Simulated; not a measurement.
**GdIn3 (AuCu3 type): equation of state**

An exercise on one series of results from a longer session: the logs are not shown, and one member is left open.

Program: an electronic-structure code. Level of theory: DFT PBE, scalar-relativistic, plane waves, PAW. These are calculated values, not measurements.

1 further run of the same task is left out (it didn't finish). Runs told in other sessions of the task aren't counted.

## Starting point

The structure is cubic, space group Pm-3m (No. 221). Conventional cell: a = 4.674 Å, b = 4.674 Å, c = 4.674 Å, α = 90.00°, β = 90.00°, γ = 90.00°. Gd (site symmetry m-3m) has 12 In at 3.31 Å in its first shell of neighbours. In (site symmetry 4/mmm) has 8 In at 3.31 Å and 4 Gd at 3.31 Å in its first shell of neighbours. In (site symmetry 4/mmm) has 4 Gd at 3.31 Å and 8 In at 3.31 Å in its first shell of neighbours.

Coordinates:

```cif
data_structure
_symmetry_space_group_name_H-M 'P 1'
_symmetry_Int_Tables_number 1
_cell_length_a 4.6740
_cell_length_b 6.6101
_cell_length_c 9.3481
_cell_angle_alpha 45.000
_cell_angle_beta 90.000
_cell_angle_gamma 90.000
_cell_volume 204.22
loop_
_atom_site_label
_atom_site_type_symbol
_atom_site_fract_x
_atom_site_fract_y
_atom_site_fract_z
_atom_site_occupancy
Gd1 Gd 0.00000 0.00000 0.00000 1
In1 In 0.00000 0.50000 0.00000 1
In2 In 0.50000 0.50000 0.75000 1
In3 In 0.50000 0.00000 0.25000 1
Gd2 Gd 0.00000 0.00000 0.50000 1
In4 In 0.00000 0.50000 0.50000 1
In5 In 0.50000 0.50000 0.25000 1
In6 In 0.50000 0.00000 0.75000 1
```

This cell comes from an earlier session at PBE: 25.528 Å³/atom at 0.00 GPa, on a 8×8×4 mesh. The large moments point both ways and cancel.

Volume factors to run: 0.980, 1.020, 0.960, 1.040, 1.070, 1.100, 0.945.

Set-up of the first run:

Input file input.yaml:

```yaml
crystal:
  lattice:
    - [4.6426552907, 0.0, 0.0]
    - [0.0, 4.6426552908, 4.6426552907]
    - [0.0, 1.0e-10, 9.2853105815]
  atoms:
    - { symbol: Gd, position: [0.0, 0.0, 0.0], spin: 7.75 }
    - { symbol: In, position: [0.0, 0.5, 0.0] }
    - { symbol: In, position: [0.5, 0.5, 0.75] }
    - { symbol: In, position: [0.5, 0.0, 0.25] }
    - { symbol: Gd, position: [0.0, 0.0, 0.5], spin: -7.75 }
    - { symbol: In, position: [0.0, 0.5, 0.5] }
    - { symbol: In, position: [0.5, 0.5, 0.25] }
    - { symbol: In, position: [0.5, 0.0, 0.75] }
basis:
  ecutwfc: 420
  ecutrho_ratio: 4
kpoints:
  mp_grid: { grid: [8, 8, 4] }
hamiltonian:
  xc: pbe
scf:
  occupations: { method: gaussian, width: 0.05 }
output:
  forces: true
  stress: true
  eigenvalues: true
  populations: true
magnetization:
  spin_polarized: true
relax:
  f_tol: 0.01
  max_steps: 40
  cell: { stress_tol: 0.1, fix: [volume] }
```

Launch:

```bash
$ dft run input.yaml --threads 2 --pin off --max-ram 2662MiB --backend cpu --events-out ev --progress --plain --runs-dir out
```

Steps of the session up to this table: Scaling the volume by 0.980; At 1.020 of the relaxed volume; At 0.960 of the relaxed volume; Volume × 1.040; At 1.070 of the relaxed volume; Scaling the volume by 1.100; At 0.945 of the relaxed volume.

One of the session's tables, all rows but one given; the rest of the session is left out.

It belongs to the step «The fit». 

| volume (Å³/atom) | energy (meV/atom) | pressure (GPa) |
| --- | --- | --- |
| 24.124 | 14.02 | 3.39 |
| 24.507 | 7.18 | 2.35 |
| 25.017 | 1.72 | 1.11 |
| 25.528 | 0.00 | 0.00 |
| 26.038 | ? | ? |
| 26.549 | 6.23 | -1.87 |
| 27.315 | 18.05 | -3.02 |
| 28.081 | 34.86 | -3.97 |

**Question.** Estimate the row for volume (Å³/atom) = 26.038.

Worked estimate for «energy (meV/atom)». A straight line through the neighbours (25.528, 0.00) and (26.549, 6.23) gives 0.00 + (6.23 − 0.00) × (26.038 − 25.528) / (26.549 − 25.528) = 3.11; a parabola fitted to 4 rows on both sides gives 1.68.

The run gave: energy (meV/atom): 1.61; pressure (GPa): -0.99. In «energy (meV/atom)» the line misses by +1.50 and the parabola by +0.07.

Caveats from the session: Warnings in the runs' records: k point list ram cut, stability check not made.

Time and hardware: 8 of the runs behind this (inputs of 8 atoms) took 67 s to 4.4 min of wall time each (median 73 s), on 2 threads of Arm Neoverse V2. The hosts were shared with other jobs. The program was a development build.
